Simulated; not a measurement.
# How far is this Cd5HgSe6 from the hull?

The calculation used DFT PBE, scalar-relativistic, plane waves, PAW. All cells share a 420 eV cutoff and Γ-centred k meshes spaced at most about 0.3 Å⁻¹ (about 0.25 or finer for metals, 2π included). No spin polarisation.

The zero of energy is the elements' standard structures at the same level; no fitted shifts are applied. The references include crystalline Hg.

Temperature and zero-point effects are left out. For metals, differences of a few meV/atom aren't resolved. These runs have no spin–orbit coupling, which can matter for Hg. The reference form of Se is held partly by dispersion forces, which this level lacks.

The competitors are the elements and 9 reference phases of this chemical system (from databases or known types, among them Cd2Hg, Cd3Hg, CdHg, CdHg2, CdHg3, CdHgSe2, CdSe, CdSe2), relaxed at the same level; other known phases may be missing.

The candidate was reached from: Cd and Hg ordered on wurtzite sites.

```yaml
crystal:
  lattice:
    - [4.39074, 0.00000, 0.00000]
    - [-2.19537, 3.80250, 0.00000]
    - [0.00000, 0.00000, 21.50052]
  atoms:
    - { symbol: Cd, position: [0.33333, 0.66667, 0.00095] }
    - { symbol: Cd, position: [0.33333, 0.66667, 0.66865] }
    - { symbol: Cd, position: [0.66667, 0.33333, 0.16698] }
    - { symbol: Cd, position: [0.66667, 0.33333, 0.50237] }
    - { symbol: Cd, position: [0.66667, 0.33333, 0.83479] }
    - { symbol: Hg, position: [0.33333, 0.66667, 0.33536] }
    - { symbol: Se, position: [0.33333, 0.66667, 0.12604] }
    - { symbol: Se, position: [0.33333, 0.66667, 0.46145] }
    - { symbol: Se, position: [0.33333, 0.66667, 0.79373] }
    - { symbol: Se, position: [0.66667, 0.33333, 0.29226] }
    - { symbol: Se, position: [0.66667, 0.33333, 0.62755] }
    - { symbol: Se, position: [0.66667, 0.33333, 0.95987] }
```

The lowest competing mixture at this composition:

```csv
phase,space group,source,share of atoms,ΔE_f (eV/atom)
CdSe,F-43m (No. 216),Materials Project,0.8333,-0.633
HgSe,F-43m (No. 216),COD,0.1667,-0.219
```

Q: What are the hull's energy here, the candidate's formation energy and its margin?

A: The hull lies at -0.564 eV/atom, the weighted sum of the last column. The candidate has -0.561 eV/atom, which is level with it within the noise. The candidate matches no cell in the subsets of the Crystallography Open Database and the Materials Project at hand.
